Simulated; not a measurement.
# Si (graphite type): a relaxation

Wanted: a converged relaxation for Si (graphite type), and a check of what comes out. The structure is shown as the input types it.

Program: an electronic-structure code. Level of theory: Kohn-Sham DFT, with the functional, basis and potentials that each input names (as first typed). These are calculated values, not measurements.

1 further run of the same task is left out (for a known fault of the program).

### 1 The structure to begin with

Symmetry: P6_3/mmc, No. 194, hexagonal system. The conventional cell has a = 3.841 Å, b = 3.841 Å, c = 7.366 Å, α = 90.00°, β = 90.00°, γ = 120.00°. Around Si (site symmetry -6m2) lie 3 Si at 2.22 Å.

Structure file:

```cif
data_structure
_symmetry_space_group_name_H-M 'P 1'
_symmetry_Int_Tables_number 1
_cell_length_a 3.8412
_cell_length_b 3.8412
_cell_length_c 7.3659
_cell_angle_alpha 90.000
_cell_angle_beta 90.000
_cell_angle_gamma 120.000
_cell_volume 94.12
loop_
_atom_site_label
_atom_site_type_symbol
_atom_site_fract_x
_atom_site_fract_y
_atom_site_fract_z
_atom_site_occupancy
Si1 Si 0.00000 0.00000 0.25000 1
Si2 Si 0.00000 0.00000 0.75000 1
Si3 Si 0.33333 0.66667 0.25000 1
Si4 Si 0.66667 0.33333 0.75000 1
```

### 2 Running it

input.yaml reads:

```yaml
crystal:
  lattice:
    - [3.8411868096, 0.0, 0.0]
    - [-1.9205934048, 3.3265653578, 0.0]
    - [0.0, 0.0, 7.3658657404]
  atoms:
    - { symbol: Si, position: [0.0, 0.0, 0.25] }
    - { symbol: Si, position: [0.0, 0.0, 0.75] }
    - { symbol: Si, position: [0.3333333333, 0.6666666667, 0.25] }
    - { symbol: Si, position: [0.6666666667, 0.3333333333, 0.75] }
kpoints:
  mp_grid: { grid: [10, 10, 4] }
scf:
  occupations: { method: fermi_dirac, width: 0.05 }
  max_iter: 80
hamiltonian:
  xc: pbe
  pseudopotentials: { kind: paw }
  hubbard: { sites: [{ species: Si, l: f, u_eff: 30.0 }] }
output:
  forces: true
  stress: true
relax:
  f_tol: 0.005
  max_steps: 30
  cell: { stress_tol: 0.04, fix: [volume] }
```

On the command line:

```
$ dft run input.yaml --threads 1 --pin off --max-ram 3072MiB --backend cpu --events-out ev --progress --plain --runs-dir out
```

**Question.** How will this run end, and is anything wrong with its input?

The program refused the input before any cycle. Its message: «inconsistent input (hamiltonian.hubbard.sites[].l, hamiltonian.hubbard.sites[].shell): the file of Si doesn't list 4f, and it can't be added: PBE doesn't bind the shell 4f of the free atom, whose level lies at +1.08 eV ...»

Look at the input: hamiltonian.hubbard.sites is [{species: Si, l: f, u_eff: 30.0}]. The Hubbard term names a species or shell that the system's potentials don't have.

What to do: delete hamiltonian.hubbard.sites.
